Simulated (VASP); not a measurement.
# WO₃: screened Coulomb integrals of an active space by constrained RPA

WO₃, molecule in box, 4 atoms in the cell. PBE, constrained RPA for the effective Coulomb interaction; PAW potentials O_GW, W_sv_GW (PBE set).

Target states: HOMO-1 to LUMO+1; Empty bands asked for: 150; Cutoff of the response function (eV): 100.

## Input

INCAR.step1:
```
ENCUT = 420
PREC = Accurate
ISMEAR = -1
SIGMA = 0.02
LASPH = T
EDIFF = 1E-7
GGA = PE
ALGO = Normal
NELM = 150
LWAVE = T
LCHARG = F
```

INCAR.step2, as INCAR.step1 but for:
```
- ALGO = Normal
- NELM = 150
+ ALGO = Exact
+ NELM = 1
+ NBANDS = 166
+ LOPTICS = T
```

INCAR.step3:
```
ENCUT = 420
PREC = Accurate
ISMEAR = -1
SIGMA = 0.02
LASPH = True
GGA = PE
ALGO = CRPA
NBANDS = 168
ENCUTGW = 100
PRECFOCK = Fast
LOCALIZED_BASIS = BLOCH
LWAVE = False
LCHARG = False
NCRPA_BANDS = 15 16 17 18
NTARGET_STATES = 15 16 17 18
```

KPOINTS:
```
k-points
0
Gamma
  1 1 1
```

POSCAR:
```
WO3
1.0
    6.9800000000      0.0000000000      0.0000000000
    0.0000000000      7.7400000000      0.0000000000
    0.0000000000      0.0000000000      8.1300000000
O W
3 1
Direct
    0.4187320900      0.5369638300      0.6618265700
    0.6062965600      0.3549870900      0.4171894300
    0.3937034400      0.6450129100      0.3381734300
    0.4002650300      0.4660465100      0.4625399900
```

Commands (each step's output is kept before the next begins):
```
cat potpaw_PBE.64/O_GW/POTCAR potpaw_PBE.64/W_sv_GW/POTCAR > POTCAR
cp INCAR.step1 INCAR
mpirun -np 4 vasp_std > vasp.out
cp INCAR.step2 INCAR
mpirun -np 4 vasp_std > vasp.out
cp INCAR.step3 INCAR
mpirun -np 4 vasp_std > vasp.out
```

## Result

- Screened Coulomb integral, mean over all pairs of target states (eV): 7.03
- Bare Coulomb integral, mean over all pairs (eV): 9.08
- Screened exchange between different states, mean (eV): 0.30
- Bare exchange between different states, mean (eV): 0.64

Target levels:

| Band | Energy (eV) | Occupation |
|---|---|---|
| 15 | -6.62 | 1.00 |
| 16 | -6.26 | 1.00 |
| 17 | -4.39 | 0.00 |
| 18 | -1.74 | 0.00 |

Screened density-density integrals (eV):

| Band | 15 | 16 | 17 | 18 |
|---|---|---|---|---|
| 15 | 7.73 | 7.41 | 6.40 | 6.94 |
| 16 | 7.41 | 7.87 | 6.37 | 6.90 |
| 17 | 6.40 | 6.37 | 7.48 | 6.89 |
| 18 | 6.94 | 6.90 | 6.89 | 7.55 |

Screened exchange integrals (eV):

| Band | 15 | 16 | 17 | 18 |
|---|---|---|---|---|
| 15 | 7.73 | 0.79 | 0.12 | 0.21 |
| 16 | 0.79 | 7.87 | 0.05 | 0.16 |
| 17 | 0.12 | 0.05 | 7.48 | 0.47 |
| 18 | 0.21 | 0.16 | 0.47 | 7.55 |

Bare density-density integrals (eV):

| Band | 15 | 16 | 17 | 18 |
|---|---|---|---|---|
| 15 | 10.61 | 10.35 | 7.40 | 8.65 |
| 16 | 10.35 | 10.97 | 7.29 | 8.53 |
| 17 | 7.40 | 7.29 | 10.26 | 9.36 |
| 18 | 8.65 | 8.53 | 9.36 | 10.34 |

Limits: another level lies only 0.02 eV from the targets, so small changes of the settings can swap it in; the molecule sits in a small periodic box, whose images bear on all the integrals, and no larger one was tried.

VASP 6.6.1 took 1793 s on 4 cores (Intel Xeon Platinum 8488C (Sapphire Rapids)), a shared host.
